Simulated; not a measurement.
Runs of the program on BIr. It takes space group Pm-3m (No. 221, cubic). The conventional cell has a = 2.736 Å, b = 2.736 Å, c = 2.736 Å, α = 90.00°, β = 90.00°, γ = 90.00°. B (site symmetry m-3m) has 8 Ir at 2.37 Å as nearest neighbours. Around Ir (site symmetry m-3m) lie 8 B at 2.37 Å. The cell was built by a generator and needn't be a form met in nature.

| task | level | cutoff (eV) | points for each segment of the path | gap on the mesh (eV) | pressure (GPa) |
| --- | --- | --- | --- | --- | --- |
| band structure | PBEsol | 420 | 14 | none | (b) |
| band structure | LDA | 420 | 14 | none | -14.5 |
| single point | PBE0 | 420 | - | none | -9.9 |
| single point | r2SCAN0 | 500 | - | none | -13.3 |
| band structure | HSE06 | 420 | 4 | none | -9.8 |
| band structure | r2SCAN | 500 | 14 | none | (a) |

Alike in all rows: potentials or basis built-in PAW; no spin polarisation; cell as given; k mesh 6 × 6 × 6; smearing fermi-dirac 0.05 eV; the mesh is coarse, so values aren't converged.

Fill in the values left out.

(a) -5.7; (b) -9.0.

Caveats: all runs use coarse meshes; the PAW data sets come from PBE, with cores solved anew for the run's functional, which leaves a small shift of forces and pressure; spin-orbit coupling is left out, which moves the levels of the heavy elements (some runs); the thresholds are loose for stress (some runs).

A k mesh can miss the band edges, and the runs leave out spin-orbit coupling on Ir.

A gap of «none» marks a metal or a gap under the smearing width.

Wall time of the runs with 2 atoms in the input: PBEsol band structure, 0.51 s; LDA band structure, 0.55 s; r2SCAN band structure, 0.82 s; PBE0 single point, 7.9 s; r2SCAN0 single point, 9.9 s; HSE06 band structure, 32 s. They ran on 2 threads of Intel Xeon 6975P-C (Granite Rapids). This isn't a like-for-like benchmark. The hosts were shared, so the times are rough. The program was a development build.
